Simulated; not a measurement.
BaF₂ in the fluorite structure, relaxed with r2SCAN, was run in a PAW code under altered settings. All numbers are computed, without spin polarisation but where a row says otherwise.

```xyz
3
Lattice="0.0000 3.0972 3.0972 3.0972 0.0000 3.0972 3.0972 3.0972 0.0000" Properties=species:S:1:pos:R:3 pbc="T T T"
Ba    0.0000    0.0000    0.0000
F     1.5486    1.5486    1.5486
F     4.6457    4.6457    4.6457
```

The base run's other keys:
```yaml
kpoints:
  mp_grid: { grid: [4, 4, 4] }
hamiltonian:
  xc: hse06
scf:
  occupations: { method: fixed }
  n_extra_bands: 4
```

It takes 15 iterations with 1211 plane waves at 420 eV and 8 k points, and leaves a mean stress of +0.37 GPa. The gap over this mesh is 8.767 eV. It ran on 4 threads of Arm Neoverse N1 (shared host).

Outcomes, with energy and stress as changes against the base:
```tsv
setting	outcome	ΔF (meV/atom)	Δ mean stress (GPa)	gap on the mesh (eV)	iterations	wall time
PBE hybrid, exx coeff 1.0, omega 0.1 1/Å	converged	–	-3.1	16.505	21	14 s
PBE hybrid, exx coeff 1.0, omega 0.2078 1/Å	converged	–	-3.1	14.966	21	13 s
PBE hybrid, exx coeff 0.15, omega 0.5 1/Å	converged	–	+0.5	7.568	9	9.5 s
PBE hybrid, exx coeff 0.05, omega 0.5 1/Å	converged	–	+0.9	7.082	9	9.4 s
PBE hybrid, exx coeff 1.5, omega 0.2078 1/Å	refused	–	–	–	–	0.04 s
scf.mixing.ndim: 30	converged	0.0	0.0	8.767	15	9.9 s
```
A dash marks a value that wasn't obtained or can't be compared. Stress is positive in compression. The base took 9.9 s.

- PBE hybrid, exx coeff 1.0, omega 0.1 1/Å. That is 100 % exact exchange, screened with ω = 0.1 1/Å, against HSE06's 25 % screened at 0.208 1/Å. The mean stress moves by -3.1 GPa and the gap on the mesh by +7.738 eV (to 16.505). Totals of different functionals aren't comparable. The program warns that on this mesh the truncation of the exchange isn't bounded, so part of the change can be an error of the mesh.
- PBE hybrid, exx coeff 1.0, omega 0.2078 1/Å. That is 100 % exact exchange, screened with ω = 0.2078 1/Å, against HSE06's 25 % screened at 0.208 1/Å. The mean stress moves by -3.1 GPa and the gap on the mesh by +6.199 eV (to 14.966). Totals of different functionals aren't comparable.
- PBE hybrid, exx coeff 0.15, omega 0.5 1/Å. That is 15 % exact exchange, screened with ω = 0.5 1/Å, against HSE06's 25 % screened at 0.208 1/Å. The mean stress moves by +0.5 GPa and the gap on the mesh by -1.199 eV (to 7.568). Totals of different functionals aren't comparable.
- PBE hybrid, exx coeff 0.05, omega 0.5 1/Å. That is 5 % exact exchange, screened with ω = 0.5 1/Å, against HSE06's 25 % screened at 0.208 1/Å. The mean stress moves by +0.9 GPa and the gap on the mesh by -1.685 eV (to 7.082). Totals of different functionals aren't comparable.
- PBE hybrid, exx coeff 1.5, omega 0.2078 1/Å. The input is refused before any iteration. Error: invalid value for `hamiltonian.xc.exx.coeff`: must be finite and in (0, 1]; got 1.5

Within 1 meV an atom, 0.1 GPa and 0.005 eV of the base stay: scf.mixing.ndim: 30.

The runs are scalar-relativistic, without spin-orbit coupling.

The program warns that its thresholds are loose for a hybrid's stress.

The meshes of the hybrids are coarse, so their gaps aren't converged to the digits shown.
